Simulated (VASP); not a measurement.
A run of VASP 6.6.1 is set up as follows.

File INCAR:

```
  ALGO = Normal
  DIPOL = 0.5 0.5 0.500
  EDIFF = 1E-7
  EDIFFG = -0.01
  ENCUT = 520
  GGA = PE
  IBRION = 2
  IDIPOL = 3
  ISIF = 2
  ISMEAR = 0
  IVDW = 12
  LASPH = True
  LCHARG = False
  LDIPOL = True
  LREAL = False
  LWAVE = False
  NELM = 100
  NSW = 60
  PREC = Accurate
  SIGMA = 0.02
```

File KPOINTS:

```
k-points
0
Gamma
  12 12 1
```

File POSCAR:

```
BN
1.0
    2.6342817570      0.0000000000      0.0000000000
   -1.3171408785      2.1727189736      0.0000000000
    0.0000000000      0.0000000000     28.0000000000
B N
1 1
Direct
    0.3333333333      0.6666666667      0.5000000000
    0.6666666667      0.3333333333      0.5000000000
```

Potentials or basis: VASP PAW PBE potentials, release 64 (B, N).

Command:

```console
$ cat potpaw_PBE.64/B/POTCAR potpaw_PBE.64/N/POTCAR > POTCAR
$ mpirun -np 1 vasp_std > vasp.out
```

Task: Predict the band gap on the k mesh.

Result: 4.50 eV, direct.

Task: What does it give for the dispersion energy per atom?

Result: -0.073 eV.

Task: What does it give for the energy gained by relaxing?

Result: 1.1 meV/atom.

Final structure:
```
CELL_PARAMETERS angstrom
2.63428 0.00000 0.00000
-1.31714 2.17272 0.00000
0.00000 0.00000 28.00000
ATOMIC_POSITIONS crystal
B 0.33207 0.66414 0.50000
N 0.66793 0.33586 0.50000
```

Run time: the PBE+D3(BJ) relaxation behind this (2 atoms in its input) took 2.8 min on one MPI rank of Intel Xeon Platinum 8259CL (Skylake/Cascade Lake). The host was shared with other jobs, which can slow a run.
